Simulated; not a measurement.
input.yaml

```yaml
crystal:
  lattice:
    - [4.4381161453, 0.0, 0.0]
    - [-2.2190580727, 3.8435213268, 0.0]
    - [0.0, 0.0, 2.639346749]
  atoms:
    - { symbol: Pt, position: [1.0, 1.0, 0.0] }
    - { symbol: Pt, position: [0.3333333333, 0.6666666667, 0.5] }
    - { symbol: Pt, position: [0.6666666667, 0.3333333333, 0.5] }
hamiltonian:
  xc: blyp
  pseudopotentials:
    kind: paw
    paw:
      Pt: "pseudopotentials/Pt.paw"
basis:
  ecutwfc: 420
  fft_grid_basis: typed
kpoints:
  mp_grid: { grid: [9, 9, 13], shift: [0, 0, 0] }
magnetization:
  spin_polarized: false
scf:
  occupations: { method: fermi_dirac, width: 0.1 }
  lower_state_search: "off"
output:
  stress: true
  write_density: true
  write_potential: true
  elf: true
  volumetric_format: npy
```

and its output:

```
Engine: dft, x86_64-unknown-linux-gnu
Pseudopotentials: kind: paw
Pseudopotential: Pt, paw, valence charge 18, recommended cutoff 420 eV (normal) 
Functional definition: BLYP
  parameter beta = 0.0042
  parameter a = 0.04918
  parameter b = 0.132
  parameter c = 0.2533
  parameter d = 0.349
  exchange = b88_x(beta = beta)
  correlation = lyp_c(a = a, b = b, c = c, d = d)
Crystal: 3 atoms, lattice volume = 45.022 Å³
Basis set: ecut = 420 eV, 927 PW (Γ), exchange–correlation on 60×60×36 points (8 copies of the dense FFT grid, shifted against one another)
Bands: 33, of which v1, the nominal top of the filled ones, is band 27 counted from 1 (26 counted from 0)
Symmetry: 24 space group operations
Space group: P6/mmm (ITA 191), of the structure as read, at distance tolerance 3.6e-5 Å
k-points: 84 of 1053
Non-local potential: Pt, projectors of the file, l = 0: 3, l = 1: 2, l = 2: 2, l = 3: 1
PAW form: soft (Blöchl's): semilocal exchange-correlation on the pseudo side does not see the compensation charge
PAW frozen core: Pt, regenerated for the run's functional, and the local potential with it (the file was generated under x = pbe(κ = 0.804, μ = 0.2195149727645171), c = pbe(β = 0.06672455060314922))
PAW one-centre angular grid: Pt, 590 points (default); XC on 64 Gauss nodes
Initial density: superposition of atomic densities (neutral atoms: chi_scale 0, normalization atom), corrected by the library's trained network
Initial wavefunctions: pseudopotential atomic-orbital guess
Functional: x = b88, c = lyp
SCF iter   1: F=—  HF=-37646.378530 eV  |F-HF|=—  |Δ(HF+E_count)|=         —  Δρ=1.42e-2  dr2=8.72e-2  ethr=1.77e-3  ⟨swp⟩=5.5  Hψ=10190  notcnv=0  defer=22
SCF iter   2: F=—  HF=-37646.368747 eV  |F-HF|=—  |Δ(HF+E_count)|=   9.78e-3  Δρ=8.56e-3  dr2=3.80e-2  ethr=1.62e-4  ⟨swp⟩=1.0  Hψ=3446  notcnv=0  defer=21
SCF iter   3: F=—  HF=-37646.362095 eV  |F-HF|=—  |Δ(HF+E_count)|=   6.65e-3  Δρ=1.10e-3  dr2=3.05e-4  ethr=7.04e-5  ⟨swp⟩=2.0  Hψ=3690  notcnv=0  defer=21
SCF iter   4: F=—  HF=-37646.362104 eV  |F-HF|=—  |Δ(HF+E_count)|=   8.60e-6  Δρ=4.80e-4  dr2=1.07e-4  ethr=5.65e-7  ⟨swp⟩=2.1  Hψ=4404  notcnv=0  defer=21
SCF iter   5: F=—  HF=-37646.362096 eV  |F-HF|=—  |Δ(HF+E_count)|=   7.83e-6  Δρ=6.27e-5  dr2=5.76e-7  ethr=1.97e-7  ⟨swp⟩=1.8  Hψ=3702  notcnv=0  defer=21
SCF iter   6: F=—  HF=-37646.362114 eV  |F-HF|=—  |Δ(HF+E_count)|=   1.85e-5  Δρ=1.22e-5  dr2=3.36e-8  ethr=1.85e-10  ⟨swp⟩=10.3  Hψ=17906  notcnv=0
SCF iter   7: F=-37646.362115 eV  HF=-37646.362115 eV  |F-HF|=1.91e-9  |Δ(HF+E_count)|=   2.16e-8  Δρ=2.19e-6  dr2=6.14e-10  ethr=6.23e-11  ⟨swp⟩=5.0  Hψ=15379  notcnv=0
SCF 1 converged in 7 iterations: F = -37646.362115 eV  dr2 = 6.14e-10
SCF converged after 7 iterations
Free energy (F): -37646.362115 eV
Harris-Foulkes:  -37646.362115 eV  (|F-HF|=1.91e-9)
Internal energy: -37646.201020 eV  (E = F + TS)
E sigma→0 (E₀):  -37646.281567 eV
Entropy (-TS):   -0.161094 eV (-53.698 meV/atom)
Fermi energy:    23.983413 eV
--- Per-component energies (eV) ---
  E_band       = -348.681478
  E_kinetic    = 1923.638931
  E_local      = -4399.560151  (includes V_loc(G=0)·N_el)
  E_nonlocal   = 596.371565
  E_hartree    = 1644.918844
  E_xc         = -776.912667
  E_vxc        = -896.347978  (∫ρ·V_xc dr)
  E_paw        = -28453.013165  (= ΣΔE_a)
  E_vpaw       = -862.621345  (= ΣTr[D̂ρ^β])
  E_aug_tail   = 0.000576  (compensation charges beyond the density's cutoff)
  E_ewald      = -8182.063342
  E_core_change = 0.418388  (= ΣΔE_core)
  E_smearing   = -0.161094  (= −TS)
  E_closure    = 0.000000  (closes the sum)
  Σ components = -37646.362115   (vs F -37646.362115, Δ=0.00e0)
--- Stress (GPa, compression-positive) ---
       33.728171      -0.000000       0.000000
       -0.000000      33.728171       0.000000
        0.000000       0.000000      34.945692
  P = ⅓ Tr σ = 34.1340 GPa (341.340 kbar)
--- Band table (eV; the first three rows and the last of 84) ---
  k-point 0: bands = ["-74.5273", "-74.4755", "-74.2143", "-28.9509", "-28.9509", "-28.6226", "-28.6226", "-28.4992", "-28.4116", "-28.3280", "-28.3280", "-28.3079", "13.9458", "17.1822", "18.8174", "19.5789", "19.6493", "19.6493", "19.6802", "19.6802", "20.7894", "20.7894", "21.8698", "21.8698", "22.0028", "22.0028", "24.3422", "24.3422", "29.1742", "30.1813", "31.7012", "31.7012", "31.7718"]
  k-point 1: bands = ["-74.5259", "-74.4743", "-74.2130", "-28.9483", "-28.9483", "-28.6178", "-28.6178", "-28.5235", "-28.4355", "-28.3335", "-28.3284", "-28.3284", "14.1204", "17.3787", "19.0821", "19.5327", "19.5327", "19.5727", "19.5727", "19.7647", "20.6677", "20.6677", "21.9610", "21.9610", "22.0421", "22.0421", "24.2346", "24.2346", "29.1463", "30.2262", "31.9030", "31.9030", "31.9175"]
  k-point 2: bands = ["-74.5222", "-74.4708", "-74.2095", "-28.9413", "-28.9413", "-28.6041", "-28.6041", "-28.5906", "-28.5013", "-28.4040", "-28.3299", "-28.3299", "14.6174", "17.9248", "19.1642", "19.1642", "19.2828", "19.2828", "19.8551", "20.3285", "20.5426", "20.5426", "21.8208", "21.8208", "22.3716", "22.3716", "24.0052", "24.0052", "29.0740", "30.3599", "32.2313", "32.2313", "32.4824"]
  k-point 83: bands = ["-74.4791", "-74.4791", "-74.1923", "-28.9923", "-28.8718", "-28.8718", "-28.7190", "-28.7190", "-28.6936", "-28.4845", "-28.3359", "-28.3359", "17.0358", "18.2975", "18.2975", "18.6302", "19.1037", "19.1037", "19.9522", "19.9522", "21.2899", "21.2899", "21.6803", "23.9037", "24.1762", "24.7060", "24.7060", "25.4728", "28.1492", "28.1492", "30.5645", "30.8295", "30.8295"]
```

Time and hardware: the BLYP equation of state behind this (3 atoms in its input) took 6.4 s of wall time on 2 threads of Intel Xeon Platinum 8375C (Ice Lake). The host was shared, and the program was a development build.
